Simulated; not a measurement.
Level of theory: DFT PBE, scalar-relativistic, plane waves, PAW. Settings: cutoff 420 eV, Γ-centred meshes spaced at most about 0.3 Å⁻¹, and about 0.25 Å⁻¹ or finer for metals (2π included), Gaussian smearing. No spin polarisation.

Each guess is relaxed in cell and atoms at zero pressure, on a coarse mesh first where it starts far from rest and then on a converged one. The steps can't lower the symmetry of the start, but it can rise. Energies are static (0 K, no zero-point motion).

Two unrelaxed guesses for SnH₂Br₂:

Guess 1.

```yaml
crystal:
  lattice:
    - [4.61639, 0.00000, 0.00000]
    - [-2.30820, 3.99791, 0.00000]
    - [0.00000, 0.00000, 7.47755]
  atoms:
    - { symbol: Sn, position: [0.00000, 0.00000, 0.00000] }
    - { symbol: H, position: [0.33333, 0.66667, 0.63010] }
    - { symbol: H, position: [0.66667, 0.33333, 0.36990] }
    - { symbol: Br, position: [0.33333, 0.66667, 0.24130] }
    - { symbol: Br, position: [0.66667, 0.33333, 0.75870] }
```

Guess 2.

```yaml
crystal:
  lattice:
    - [5.14784, 0.00000, 0.00000]
    - [-2.57392, 4.45816, 0.00000]
    - [0.00000, 0.00000, 5.00948]
  atoms:
    - { symbol: Sn, position: [0.00000, 0.00000, 0.00000] }
    - { symbol: H, position: [0.00000, 0.00000, 0.37940] }
    - { symbol: H, position: [0.00000, 0.00000, 0.62060] }
    - { symbol: Br, position: [0.33333, 0.66667, 0.27580] }
    - { symbol: Br, position: [0.66667, 0.33333, 0.72420] }
```

**Question.** Do they relax into the same structure? If not, which is lower?

**Answer.** No. Guess 2 ends lower, by 0.95 eV/atom. Guess 1: P-3m1 at 27.6 Å³/atom → P-3m1 at 24.3 Å³/atom; Guess 2: P-3m1 at 23.0 Å³/atom → P-3m1 at 32.5 Å³/atom. The shortest distance is 2.50 Å (H–Br) in the end of guess 1 and 0.75 Å (H–H) in the end of guess 2. The end of guess 2 holds H–H pairs as short as in free H₂ molecules (shortest 0.75 Å); in the end of guess 1 the shortest H–H distance is 3.96 Å. End of guess 1. Conventional cell: a = 4.322 Å, c = 7.497 Å. Sn has 6 H at 2.93 Å and 6 Br at 3.01 Å; around H lie 3 Br at 2.50 Å, 3 Sn at 2.93 Å and 1 Br at 3.22 Å (long against covalent radii, as for large ions); Br has 3 H at 2.50 Å, 3 Sn at 3.01 Å and 1 H at 3.22 Å. End of guess 2. Conventional cell: a = 4.387 Å, c = 9.757 Å. Around Sn lie 6 Br at 3.03 Å; around H lies 1 H at 0.75 Å; Br is surrounded by 3 Sn at 3.03 Å.

Ends held by symmetry can be saddle points. Weakly bound directions are ill-defined at this level, which has no dispersion term (P-3m1 at 32.5 Å³/atom, P-3m1 at 24.3 Å³/atom), and this can change margins and order among such cells. H stands nearly free of neighbours here, and without spin polarisation the energy of such atoms comes out too high. With hydrogen, zero-point motion can shift such differences by 10 meV/atom or more.
